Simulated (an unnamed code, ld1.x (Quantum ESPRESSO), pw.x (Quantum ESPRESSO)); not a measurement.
What a changed setting does to a pw.x run (bcc Se)

Potential: PAW, ld1.x (Quantum ESPRESSO) 7.5, PBEsol; core [Ar] 3d10, reference 4s2 4p2; waves: 4s (bound): rcut 1.35, rcutus 1.55 bohr; 4s channel at -2.05 Ry: rcut 1.35, rcutus 1.55 bohr; 4p (bound): rcut 1.55, rcutus 1.85 bohr; 4p channel at -1.35 Ry: rcut 1.55, rcutus 1.85 bohr; 4d channel at 0.25 Ry: rcut 1.40, rcutus 1.85 bohr; 4d channel at 2.45 Ry: rcut 1.40, rcutus 1.85 bohr; local part: all-electron potential smoothed inside 1.50 bohr (lloc = -1); core correction: Bessel-smoothed model core inside 1.10 bohr; augmentation: PSQ, inside the norm-conserving radii.

The reference run (k-mesh 14³, cutoffs 40/320 Ry, Fermi–Dirac 0.01 Ry, mixing_beta 0.4, conv_thr 1e-9, no spin) gives 1.03 GPa at 19.087 Å³/atom, where all-electron LAPW gives 1.16 GPa. This run, with its own iteration cap, changes ecutwfc to 5, a wrong or extreme entry chosen on purpose.

```
&control
  calculation='scf', prefix='x', pseudo_dir='./', outdir='./tmp', tstress=.true., disk_io='none'
/
&system
  ibrav=0, nat=1, ntyp=1, ecutwfc=5, ecutrho=320, nbnd=10,
  occupations='smearing', smearing='fd', degauss=0.01
/
&electrons
  conv_thr=1e-09, mixing_beta=0.4, electron_maxstep=70
/
ATOMIC_SPECIES
Se 1.0 Se.UPF
CELL_PARAMETERS angstrom
  -1.68354952 1.68354952 1.68354952
  1.68354952 -1.68354952 1.68354952
  1.68354952 1.68354952 -1.68354952
ATOMIC_POSITIONS crystal
Se 0.0000 0.0000 0.0000
K_POINTS automatic
14 14 14 0 0 0
```

```bash
pw.x < Se.scf.in > Se.scf.out
```

**Question.** How does the run end?

**Answer.** It stops with "cdiaghg: S matrix not positive definite".

```
Message from routine setup:
     using ibrav=0 with symmetry is DISCOURAGED, use correct ibrav instead
     lattice parameter (alat)  =       5.5104  a.u.
     unit-cell volume          =     128.8055 (a.u.)^3
     number of electrons       =         6.00
     number of Kohn-Sham states=           10
     kinetic-energy cutoff     =       5.0000  Ry
     charge density cutoff     =     320.0000  Ry
     scf convergence threshold =      1.0E-09
     Exchange-correlation= SLA  PW   PSX  PSC
     number of k points=   104  Fermi-Dirac smearing, width (Ry)=  0.0100
     iteration #  1     ecut=     5.00 Ry     beta= 0.40
     Error in routine cdiaghg (40):
     S matrix not positive definite
```

The run took about 0.5 s on one core of a shared host (Neoverse-V2, 32 threads, 247 GiB, load 11).
